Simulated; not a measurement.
**Thickness series of a Ag/SiC/Ti junction**

Wanted: T(E), the conductance and its decay constant for Ag/SiC/Ti. The lower electrode is Ag fcc(111), the upper one Ti hcp(0001); the barrier is SiC wurtzite(0001) (whole bilayers). In the first transport cell, after relaxation, the nearest pair of electrode and barrier is Ag–C at 2.20 Å, along the normal, at the lower face and Ti–Si at 2.69 Å, at a slant, at the upper one. All share a net of side 2.934 Å, which strains the lower electrode by +0.0 %, the upper one by +0.1 % and the barrier by -5.1 %, against typed lattice constants near PBE's. The first steps treat the bulk electrodes alone.

Calculated with an electronic-structure code; PBE DFT, plane waves, PAW files, in the first sound run; inputs show where later runs differ.

### 1. The starting structure

Symmetry: Fm-3m, No. 225, cubic system. Conventional cell: a = 4.150 Å, b = 4.150 Å, c = 4.150 Å, α = 90.00°, β = 90.00°, γ = 90.00°. Ag has 12 Ag at 2.93 Å nearest.

As a file:

```cif
data_structure
_symmetry_space_group_name_H-M 'P 1'
_symmetry_Int_Tables_number 1
_cell_length_a 2.9340
_cell_length_b 2.9340
_cell_length_c 7.1889
_cell_angle_alpha 90.000
_cell_angle_beta 90.000
_cell_angle_gamma 120.000
_cell_volume 53.59
loop_
_atom_site_label
_atom_site_type_symbol
_atom_site_fract_x
_atom_site_fract_y
_atom_site_fract_z
_atom_site_occupancy
Ag1 Ag 0.00000 0.00000 0.00000 1
Ag2 Ag 0.33333 0.66667 0.33333 1
Ag3 Ag 0.66667 0.33333 0.66667 1
```

### 2. The strained electrode, 3 atoms, electrode Ag fcc(111)

The electrode is held to the junction's net and relaxed along the normal; its spacing is used for the ideal lead layers.

input.yaml

```yaml
crystal:
  lattice:
    - [2.934, 0.0, 0.0]
    - [-1.467, 2.5409185347, 0.0]
    - [0.0, 0.0, 7.1888564137]
  atoms:
    - { symbol: Ag, position: [0.0, 0.0, 0.0] }
    - { symbol: Ag, position: [0.3333333333, 0.6666666667, 0.3333333333] }
    - { symbol: Ag, position: [0.6666666667, 0.3333333333, 0.6666666667] }
kpoints:
  mp_grid: { grid: [18, 18, 4] }
scf:
  occupations: { method: fermi_dirac, width: 0.1 }
  max_iter: 150
hamiltonian:
  xc: pbe
relax:
  f_tol: 0.01
  max_steps: 40
  cell: { fix: [a, b, angles] }
```

Started as:

```
dft run input.yaml --threads 4 --pin off --max-ram 12288MiB --backend cpu --events-out ev --progress --plain --runs-dir out
```

Numbers of over 12 decimals in the logs are rounded to 6 here.

What it wrote:

```text
Engine: dft, aarch64-unknown-linux-gnu
Pseudopotentials: kind: paw
Pseudopotential: Ag, paw, valence charge 19, recommended cutoff 420 eV (normal), Ag.paw
Functional definition: PBE
  parameter kappa = 0.804
  parameter beta = 0.066725
  exchange = pbe_x(kappa = kappa, mu = beta*pi^2/3)
  correlation = pbe_c(beta = beta)
Crystal: 3 atoms, lattice volume = 53.593 Å³
Basis set: ecut = 420 eV, 1033 PW (Γ), exchange–correlation on 40×40×100 points (8 copies of the dense FFT grid, shifted against one another)
Bands: 35, of which v1, the nominal top of the filled ones, is band 29 counted from 1 (28 counted from 0)
Symmetry: 36 space group operations
Space group: R-3m (ITA 166), of the structure as read, at distance tolerance 3.8e-5 Å
k-points: 138 of 1296
Non-local potential: Ag, projectors of the file, l = 0: 3, l = 1: 2, l = 2: 2, l = 3: 1
PAW form: soft (Blöchl's): semilocal exchange-correlation on the pseudo side does not see the compensation charge
PAW one-centre angular grid: Ag, 590 points (default); XC on 64 Gauss nodes
Initial density: superposition of atomic densities (neutral atoms: chi_scale 0, normalization atom), corrected by the library's trained network
Initial wavefunctions: pseudopotential atomic-orbital guess
Functional: x = pbe(κ = 0.804, μ = 0.219515), c = pbe(β = 0.066725)
SCF iter   1: F=—  HF=-22771.672486 eV  |F-HF|=—  |Δ(HF+E_count)|=         —  Δρ=7.82e-4  dr2=5.73e-5  ethr=1.77e-3  ⟨swp⟩=5.4  Hψ=16288  notcnv=0  defer=41
preconditioner: auto → Kerker (q_TF=auto, 2.756 Å⁻¹)  [metal: Δε(μ)=0.009 eV  Ē_g=11.359 eV  σ=0.100 eV  W_gap=0.02  n_scr=24 (ndim 8)  ℏωp=29.1 eV  f_vac=0.000  D(μ)=0.87/eV (n_scr^D=2)]
SCF iter   2: F=—  HF=-22771.673611 eV  |F-HF|=—  |Δ(HF+E_count)|=   1.13e-3  Δρ=4.30e-4  dr2=1.45e-5  ethr=1.00e-7  ⟨swp⟩=3.0  Hψ=12097  notcnv=0  defer=49
SCF iter   3: F=—  HF=-22771.673721 eV  |F-HF|=—  |Δ(HF+E_count)|=   1.09e-4  Δρ=8.26e-5  dr2=7.68e-7  ethr=2.54e-8  ⟨swp⟩=2.0  Hψ=6988  notcnv=0  defer=49
iter 4 did not close the SCF: its close was put off for the readings that it lacked (scf_convergence_deferred on its scf_iter line)
SCF iter   4: F=-22771.673725 eV  HF=-22771.673725 eV  |F-HF|=4.77e-8  |Δ(HF+E_count)|=   4.16e-6  Δρ=1.15e-5  dr2=2.03e-8  ethr=1.35e-9  ⟨swp⟩=2.0  Hψ=6992  notcnv=0  defer=49
iter 5 did not close the SCF: its close was put off for the readings that it lacked (scf_convergence_deferred on its scf_iter line)
SCF iter   5: F=-22771.673725 eV  HF=-22771.673725 eV  |F-HF|=1.86e-10  |Δ(HF+E_count)|=   5.22e-8  Δρ=1.91e-6  dr2=1.75e-9  ethr=3.56e-11  ⟨swp⟩=2.1  Hψ=6990  notcnv=0  defer=49
SCF iter   6: F=-22771.673725 eV  HF=-22771.673725 eV  |F-HF|=2.91e-11  |Δ(HF+E_count)|=  3.75e-10  Δρ=5.29e-7  dr2=1.31e-10  ethr=3.07e-12  ⟨swp⟩=1.2  Hψ=12238  notcnv=0
SCF 1 converged in 6 iterations: F = -22771.673725 eV  dr2 = 1.31e-10
  greatest PAW one-centre occupation: 1.000 electrons in one spin orbital (limit 2), on the Ag atom at site 2 (counted from 0), in its partial waves of l = 0
relax step   1: F+E_penalty+E_count = -22771.67372511 eV  Δ(F+E_penalty+E_count) = +0.000e0 eV  max|allowed force component| = 3.321e-27 eV/Å  Δτ_max = 0.0000 Å  P = -0.089 GPa  Ω = 53.593 Å³  fix = [a, b, alpha, beta, gamma]  reactions: a -0.020, b -0.020 GPa  (6 SCF iters, dr2 threshold 1.00e-7 eV, accepted)
Crystal: 3 atoms, lattice volume = 53.482 Å³
Basis set: ecut = 420 eV, 1031 PW (Γ), exchange–correlation on 40×40×100 points (8 copies of the dense FFT grid, shifted against one another)
Initial density: handed on by an earlier stage of this run
Initial wavefunctions: those handed on with the density
iter 1 solved again at ethr=5.04e-8 eV; its pass at ethr=3.10e-3 eV (dr2=2.87e-5 eV) is discarded
SCF iter   1: F=—  HF=-22771.673827 eV  |F-HF|=—  |Δ(HF+E_count)|=         —  Δρ=2.10e-4  dr2=2.51e-5  ethr=5.04e-8  ⟨swp⟩=2.1  Hψ=20569  notcnv=0
preconditioner: auto → Kerker (q_TF=auto, 2.757 Å⁻¹)  [metal: Δε(μ)=0.003 eV  Ē_g=11.374 eV  σ=0.100 eV  W_gap=0.01  n_scr=24 (ndim 8)  ℏωp=29.2 eV  f_vac=0.000  D(μ)=0.87/eV (n_scr^D=2)]
SCF iter   2: F=—  HF=-22771.673821 eV  |F-HF|=—  |Δ(HF+E_count)|=   6.40e-6  Δρ=8.66e-5  dr2=3.45e-6  ethr=4.40e-8  ⟨swp⟩=2.4  Hψ=7178  notcnv=0
SCF iter   3: F=—  HF=-22771.673820 eV  |F-HF|=—  |Δ(HF+E_count)|=   6.97e-7  Δρ=3.62e-5  dr2=5.10e-7  ethr=6.05e-9  ⟨swp⟩=1.5  Hψ=5124  notcnv=0
SCF iter   4: F=-22771.673820 eV  HF=-22771.673820 eV  |F-HF|=1.08e-9  |Δ(HF+E_count)|=   2.36e-8  Δρ=7.89e-6  dr2=1.78e-8  ethr=2.26e-10  ⟨swp⟩=4.0  Hψ=15345  notcnv=0
SCF 2 converged in 4 iterations: F = -22771.673820 eV  dr2 = 1.78e-8
relax step   2: F+E_penalty+E_count = -22771.67382001 eV  Δ(F+E_penalty+E_count) = -9.490e-5 eV  max|allowed force component| = 4.622e-27 eV/Å  Δτ_max = 0.0000 Å  P = +0.100 GPa  Ω = 53.482 Å³  energy of the carried Pulay correction = +4.474e-5 eV  fix = [a, b, alpha, beta, gamma]  reactions: a +0.108, b +0.108 GPa  (4 SCF iters, dr2 threshold 1.29e-7 eV, accepted)
Crystal: 3 atoms, lattice volume = 53.512 Å³
iter 1 solved again at ethr=3.71e-9 eV; its pass at ethr=3.10e-3 eV (dr2=2.12e-6 eV) is discarded
SCF iter   1: F=—  HF=-22771.673817 eV  |F-HF|=—  |Δ(HF+E_count)|=         —  Δρ=6.03e-5  dr2=1.96e-6  ethr=3.71e-9  ⟨swp⟩=2.1  Hψ=20360  notcnv=0
preconditioner: auto → Kerker (q_TF=auto, 2.757 Å⁻¹)  [metal: Δε(μ)=0.005 eV  Ē_g=11.372 eV  σ=0.100 eV  W_gap=0.01  n_scr=24 (ndim 8)  ℏωp=29.2 eV  f_vac=0.000  D(μ)=0.87/eV (n_scr^D=2)]
SCF iter   2: F=—  HF=-22771.673816 eV  |F-HF|=—  |Δ(HF+E_count)|=   8.04e-7  Δρ=2.23e-5  dr2=2.24e-7  ethr=3.44e-9  ⟨swp⟩=2.4  Hψ=7312  notcnv=0
SCF iter   3: F=—  HF=-22771.673816 eV  |F-HF|=—  |Δ(HF+E_count)|=   5.58e-8  Δρ=9.20e-6  dr2=3.02e-8  ethr=3.93e-10  ⟨swp⟩=2.1  Hψ=5963  notcnv=0
SCF iter   4: F=-22771.673816 eV  HF=-22771.673816 eV  |F-HF|=1.02e-10  |Δ(HF+E_count)|=  1.13e-10  Δρ=2.04e-6  dr2=1.04e-9  ethr=3.04e-11  ⟨swp⟩=3.7  Hψ=14015  notcnv=0
SCF 3 converged in 4 iterations: F = -22771.673816 eV  dr2 = 1.04e-9
relax step   3: F+E_penalty+E_count = -22771.67381566 eV  Δ(F+E_penalty+E_count) = +4.345e-6 eV  max|allowed force component| = 5.170e-27 eV/Å  Δτ_max = 0.0000 Å  P = +0.049 GPa  Ω = 53.512 Å³  energy of the carried Pulay correction = +3.272e-5 eV  fix = [a, b, alpha, beta, gamma]  reactions: a +0.073, b +0.073 GPa  (4 SCF iters, dr2 threshold 1.73e-8 eV, accepted)
Basis set: ecut = 420 eV, 1031 PW (Γ), exchange–correlation on 40×40×96 points (8 copies of the dense FFT grid, shifted against one another)
Initial wavefunctions: pseudopotential atomic-orbital guess (no wavefunctions were taken with the density)
iter 1 solved again at ethr=6.04e-10 eV; its pass at ethr=3.10e-3 eV (dr2=3.44e-7 eV) is discarded
SCF iter   1: F=—  HF=-22771.673843 eV  |F-HF|=—  |Δ(HF+E_count)|=         —  Δρ=4.86e-6  dr2=2.13e-9  ethr=6.04e-10  ⟨swp⟩=4.0  Hψ=32717  notcnv=0
preconditioner: auto → Kerker (q_TF=auto, 2.757 Å⁻¹)  [metal: Δε(μ)=0.005 eV  Ē_g=11.371 eV  σ=0.100 eV  W_gap=0.01  n_scr=24 (ndim 8)  ℏωp=29.2 eV  f_vac=0.000  D(μ)=0.87/eV (n_scr^D=2)]
SCF iter   2: F=—  HF=-22771.673783 eV  |F-HF|=—  |Δ(HF+E_count)|=   6.04e-5  Δρ=3.00e-6  dr2=9.56e-10  ethr=3.74e-12  ⟨swp⟩=2.0  Hψ=8797  notcnv=0
SCF iter   3: F=—  HF=-22771.673783 eV  |F-HF|=—  |Δ(HF+E_count)|=   1.01e-9  Δρ=6.01e-7  dr2=1.25e-10  ethr=1.68e-12  ⟨swp⟩=2.0  Hψ=7076  notcnv=0
SCF iter   4: F=-22771.673783 eV  HF=-22771.673783 eV  |F-HF|=1.09e-11  |Δ(HF+E_count)|=  3.64e-12  Δρ=1.93e-7  dr2=1.53e-11  ethr=1.00e-12  ⟨swp⟩=4.0  Hψ=20336  notcnv=0
SCF 4 converged in 4 iterations: F = -22771.673783 eV  dr2 = 1.53e-11
relax step   4: F+E_penalty+E_count = -22771.67378275 eV  Δ(F+E_penalty+E_count) = +3.291e-5 eV  max|allowed force component| = 1.125e-28 eV/Å  Δτ_max = 0.0000 Å  P = +0.049 GPa  Ω = 53.512 Å³  fix = [a, b, alpha, beta, gamma]  reactions: a +0.073, b +0.073 GPa  stress off target by 1.32e-4 GPa on what of the cell is left free  SCF on the basis re-selected at this cell (its energy is not comparable with the rows above)  (4 SCF iters)
basis re-selected at this cell: Δ(F+E_penalty+E_count) = +3.291e-5 eV, ΔP = +0.001 GPa vs the last step (what re-selecting the basis moved, of the pressure what is left beyond the Pulay correction that the steps carried, after the strain that the cell walked since its last selection, with what the two solves' SCF thresholds leave and, on support functions, any second-order correction that the steps lacked; it is no measure of the basis error at this ecutwfc). The dense FFT grid was sized anew with the basis: this SCF ran on 20×20×48 points, the steps before it on 20×20×50, so part of this shift can come from that change (see relax.cell in the input reference). [rest of the remark cut]
SCF converged after 4 iterations
Free energy (F): -22771.673783 eV
Harris-Foulkes:  -22771.673783 eV  (|F-HF|=1.09e-11)
Internal energy: -22771.645600 eV  (E = F + TS)
E sigma→0 (E₀):  -22771.659692 eV
Entropy (-TS):   -0.028182 eV (-9.394 meV/atom)
Fermi energy:    16.370244 eV
--- Per-component energies (eV) ---
  E_band       = -751.943401
  E_kinetic    = 1580.948034
  E_local      = -6791.734082  (includes V_loc(G=0)·N_el)
  E_nonlocal   = 240.121739
  E_hartree    = 3078.692217
  E_xc         = -554.176684
  E_vxc        = -704.101746  (∫ρ·V_xc dr)
  E_paw        = -11706.045649  (= ΣΔE_a)
  E_vpaw       = -1234.562429  (= ΣTr[D̂ρ^β])
  E_aug_tail   = 0.000985  (compensation charges beyond the density's cutoff)
  E_ewald      = -8619.452160
  E_smearing   = -0.028182  (= −TS)
  E_closure    = 0.000000  (closes the sum)
  Σ components = -22771.673783   (vs F -22771.673783, Δ=0.00e0)
--- Forces (eV/Å), atoms counted from 1 ---
  atom   1  Ag     0.00000000    -0.00000000    -0.00000000
  atom   2  Ag    -0.00000000     0.00000000     0.00000000
  atom   3  Ag    -0.00000000    -0.00000000     0.00000000
  max |Σ_I F_I| component: 1.00e-28 eV/Å
--- Stress (GPa, compression-positive) ---
        0.073464      -0.000000       0.000000
       -0.000000       0.073464       0.000000
        0.000000       0.000000       0.000132
  P = ⅓ Tr σ = 0.0490 GPa (0.490 kbar)
--- Relaxed structure (3 steps of the walk, 3 accepted, 1 SCFs on fresh bases) ---
  F+E_penalty+E_count = -22771.67378275 eV   max|allowed force component| = 1.125e-28 eV/Å   (the final SCF, on the basis selected at the relaxed cell)
  cell:  # Å, volume = 53.5121 Å³
    - [2.934000, 0, 0]
    - [-1.467000, 2.540919, 0]
    - [0, 0, 7.177955]
  atoms:
    - { symbol: Ag, position: [0, 0, 0] }
    - { symbol: Ag, position: [0.333333, 0.666667, 0.333333] }
    - { symbol: Ag, position: [0.666667, 0.333333, 0.666667] }
```

It took 8.8 s on 4 threads of Arm Neoverse V1, shared host; peak memory 0.47 GiB.

The steps of the relaxation:

```csv
step,energy less that of the first step (eV),largest force component (eV/Å),pressure (GPa),volume (Å³)
1,0.0000,0.0000,-0.09,53.59
2,-0.0001,0.0000,0.10,53.48
3,-0.0001,0.0000,0.05,53.51
4*,-0.0001,0.0000,0.05,53.51
```

Relaxation steps marked * repeat the geometry before them on a plane-wave basis chosen anew for their cell, so energy and pressure can jump there.

The run keeps the 36 symmetry operations that it works with, so distortions that break them were not tested.

```csv
cell as run,before,after,change
a (Å),2.934,2.934,-0.0 %
b (Å),2.934,2.934,-0.0 %
c (Å),7.189,7.178,-0.2 %
volume (Å³/atom),17.86,17.84,-0.2 %
```

Final coordinates:

```
Ag
1.0
     2.93400    0.00000    0.00000
    -1.46700    2.54092    0.00000
     0.00000    0.00000    7.17796
Ag
3
Cartesian
  0.0000 0.0000 0.0000
  0.0000 1.6939 2.3927
  1.4670 0.8470 4.7853
```

Numbers from this step:

* free energy: -22771.6738 eV
* Fermi energy: 16.37 eV
* pressure: 0.04902 GPa

The cell shrank by 0.2 % in volume.

### 3. Layer spacing of the electrode, 2 atoms, electrode Ti hcp(0001)

System of this step: Ti. It takes space group P6_3/mmc (No. 194, hexagonal). The conventional cell has a = 2.934 Å, b = 2.934 Å, c = 4.646 Å, α = 90.00°, β = 90.00°, γ = 120.00°. Nearest to Ti lie 12 Ti at 2.87 to 2.93 Å.

The electrode is held to the junction's net and relaxed along the normal; its spacing is used for the ideal lead layers.

input.yaml, the sections that differ from step 2:

```yaml
crystal:
  lattice:
    - [2.934, 0.0, 0.0]
    - [-1.467, 2.5409185347, 0.0]
    - [0.0, 0.0, 4.645556314]
  atoms:
    - { symbol: Ti, position: [0.0, 0.0, 0.0] }
    - { symbol: Ti, position: [0.3333333333, 0.6666666667, 0.5] }
kpoints:
  mp_grid: { grid: [18, 18, 7] }
# scf, hamiltonian, relax: as in step 2
```

What it wrote:

```text
[...]
Crystal: 2 atoms, lattice volume = 34.633 Å³
Basis set: ecut = 420 eV, 687 PW (Γ), exchange–correlation on 40×40×64 points (8 copies of the dense FFT grid, shifted against one another)
Bands: 16, of which v1, the nominal top of the filled ones, is band 12 counted from 1 (11 counted from 0)
Symmetry: 24 space group operations
[...]
k-points: 148 of 2268
[...]
SCF iter   1: F=—  HF=-4999.369556 eV  |F-HF|=—  |Δ(HF+E_count)|=         —  Δρ=4.21e-3  dr2=2.76e-3  ethr=1.77e-3  ⟨swp⟩=3.6  Hψ=9544  notcnv=0
[...]
SCF iter   6: F=-4999.369251 eV  HF=-4999.369251 eV  |F-HF|=1.46e-11  |Δ(HF+E_count)|=   7.15e-9  Δρ=6.64e-7  dr2=8.37e-11  ethr=7.79e-11  ⟨swp⟩=1.9  Hψ=7186  notcnv=0
SCF 1 converged in 6 iterations: F = -4999.369251 eV  dr2 = 8.37e-11
[...]
relax step   1: F+E_penalty+E_count = -4999.36925062 eV  Δ(F+E_penalty+E_count) = +0.000e0 eV  max|allowed force component| = 2.961e-16 eV/Å  Δτ_max = 0.0000 Å  P = +0.642 GPa  Ω = 34.633 Å³  fix = [a, b, alpha, beta, gamma]  reactions: a +0.638, b +0.638 GPa  (6 SCF iters, dr2 threshold 1.00e-7 eV, accepted)
Crystal: 2 atoms, lattice volume = 34.801 Å³
[...]
SCF iter   6: F=-4999.369440 eV  HF=-4999.369440 eV  |F-HF|=1.82e-12  |Δ(HF+E_count)|=  1.46e-11  Δρ=5.06e-8  dr2=2.81e-13  ethr=1.00e-12  ⟨swp⟩=1.0  Hψ=5333  notcnv=0
SCF 2 converged in 6 iterations: F = -4999.369440 eV  dr2 = 2.81e-13
relax step   2: F+E_penalty+E_count = -4999.36943982 eV  Δ(F+E_penalty+E_count) = -1.892e-4 eV  max|allowed force component| = 2.961e-16 eV/Å  Δτ_max = 0.0000 Å  P = +0.094 GPa  Ω = 34.801 Å³  energy of the carried Pulay correction = -1.562e-5 eV  fix = [a, b, alpha, beta, gamma]  reactions: a +0.269, b +0.269 GPa  (6 SCF iters, dr2 threshold 2.00e-7 eV, accepted)
Crystal: 2 atoms, lattice volume = 34.753 Å³
[...]
SCF iter   6: F=-4999.369482 eV  HF=-4999.369482 eV  |F-HF|=9.09e-13  |Δ(HF+E_count)|=  2.73e-12  Δρ=1.28e-8  dr2=2.06e-14  ethr=1.00e-12  ⟨swp⟩=1.0  Hψ=5328  notcnv=0
SCF 3 converged in 6 iterations: F = -4999.369482 eV  dr2 = 2.06e-14
relax step   3: F+E_penalty+E_count = -4999.36948244 eV  Δ(F+E_penalty+E_count) = -4.261e-5 eV  max|allowed force component| = 2.961e-16 eV/Å  Δτ_max = 0.0000 Å  P = +0.247 GPa  Ω = 34.753 Å³  energy of the carried Pulay correction = -1.122e-5 eV  fix = [a, b, alpha, beta, gamma]  reactions: a +0.372, b +0.372 GPa  (6 SCF iters, dr2 threshold 1.64e-7 eV, accepted)
[...]
SCF iter   8: F=-4999.369492 eV  HF=-4999.369492 eV  |F-HF|=0.00e0  |Δ(HF+E_count)|=  9.09e-13  Δρ=5.96e-10  dr2=6.15e-17  ethr=1.00e-12  ⟨swp⟩=1.0  Hψ=5336  notcnv=0
SCF 4 converged in 8 iterations: F = -4999.369492 eV  dr2 = 6.15e-17
relax step   4: F+E_penalty+E_count = -4999.36949218 eV  Δ(F+E_penalty+E_count) = -9.747e-6 eV  max|allowed force component| = 2.776e-16 eV/Å  Δτ_max = 0.0000 Å  P = +0.247 GPa  Ω = 34.753 Å³  fix = [a, b, alpha, beta, gamma]  reactions: a +0.372, b +0.372 GPa  stress off target by 2.98e-3 GPa on what of the cell is left free  SCF on the basis re-selected at this cell (its energy is not comparable with the rows above)  (8 SCF iters)
basis re-selected at this cell: Δ(F+E_penalty+E_count) = -9.747e-6 eV, ΔP = -0.000 GPa vs the last step (what re-selecting the basis moved, of the pressure what is left beyond the Pulay correction that the steps carried, after the strain that the cell walked since its last selection, with what the two solves' SCF thresholds leave and, on support functions, any second-order correction that the steps lacked; it is no m [...]
SCF converged after 8 iterations
Free energy (F): -4999.369492 eV
[...]
Internal energy: -4999.292508 eV  (E = F + TS)
E sigma→0 (E₀):  -4999.331000 eV
Entropy (-TS):   -0.076984 eV (-38.492 meV/atom)
Fermi energy:    13.353162 eV
[...]
--- Stress (GPa, compression-positive) ---
        0.371692       0.000000      -0.000000
        0.000000       0.371692       0.000000
       -0.000000       0.000000      -0.002976
  P = ⅓ Tr σ = 0.2468 GPa (2.468 kbar)
--- Band table (eV; the first three rows and the last of 148) ---
  k-point 0: bands = [... 8 lower, 7.1894, 10.6920, 14.1075, 14.1564, 14.1564, 14.2533, 14.6507, 14.6507]
  k-point 1: bands = [... 8 lower, 7.3605, 10.5983, 13.8369, 14.0835, 14.0835, 14.1590, 14.5606, 14.5606]
  k-point 2: bands = [... 8 lower, 7.8537, 10.2134, 13.4303, 13.9073, 13.9990, 13.9990, 14.3546, 14.3546]
  k-point 147: bands = [... 8 lower, 12.0811, 12.1621, 12.2857, 12.2857, 13.1798, 13.1798, 14.9253, 15.2467]
--- Relaxed structure (3 steps of the walk, 3 accepted, 1 SCFs on fresh bases) ---
[...]
cell:  # Å, volume = 34.7534 Å³
    - [2.934000, 0, 0]
    - [-1.467000, 2.540919, 0]
    - [0, 0, 4.661722]
  atoms:
    - { symbol: Ti, position: [9.25185853962002e-18, -5.0885221963063406e-17, 0] }
    - { symbol: Ti, position: [0.333333, 0.666667, 0.5] }
```

Wall time 4.7 s (4 threads); peak memory 0.39 GiB.

Relaxation path:

| step | energy less that of the first step (eV) | largest force component (eV/Å) | pressure (GPa) | volume (Å³) |
| --- | --- | --- | --- | --- |
| 1 | 0.0000 | 0.0000 | 0.64 | 34.63 |
| 2 | -0.0002 | 0.0000 | 0.09 | 34.80 |
| 3 | -0.0002 | 0.0000 | 0.25 | 34.75 |
| 4* | -0.0002 | 0.0000 | 0.25 | 34.75 |

Relaxation steps marked * repeat the geometry before them on a plane-wave basis chosen anew for their cell, so energy and pressure can jump there.

The run keeps the 24 symmetry operations that it works with, so distortions that break them were not tested.

| conventional cell, symmetrised | before | after | change |
| --- | --- | --- | --- |
| a (Å) | 2.934 | 2.934 | -0.0 % |
| b (Å) | 2.934 | 2.934 | -0.0 % |
| c (Å) | 4.646 | 4.662 | +0.3 % |
| volume (Å³/atom) | 17.32 | 17.38 | +0.3 % |

Final coordinates:

```xyz
2
Lattice="2.9340 0.0000 0.0000 -1.4670 2.5409 0.0000 0.0000 0.0000 4.6617" Properties=species:S:1:pos:R:3 pbc="T T T"
Ti    0.0000    0.0000    0.0000
Ti    0.0000    1.6939    2.3309
```

Numbers from this step:

| Quantity | Value |
| --- | --- |
| free energy | -4999.3695 eV |
| Fermi energy | 13.35 eV |
| pressure | 0.2468 GPa |

The cell grew by 0.3 % in volume.

(Continued in part 2 of 6.)

[Logs are printed without paths, hosts, clocks, repeated set-up lines and the standing remarks that a program may print on its own settings, such as how far it seeks lower states.]

[Hosts, paths, dates, database ids (printed as entryN), source tags and the programs' standing remarks are cut or masked in the printed files.]
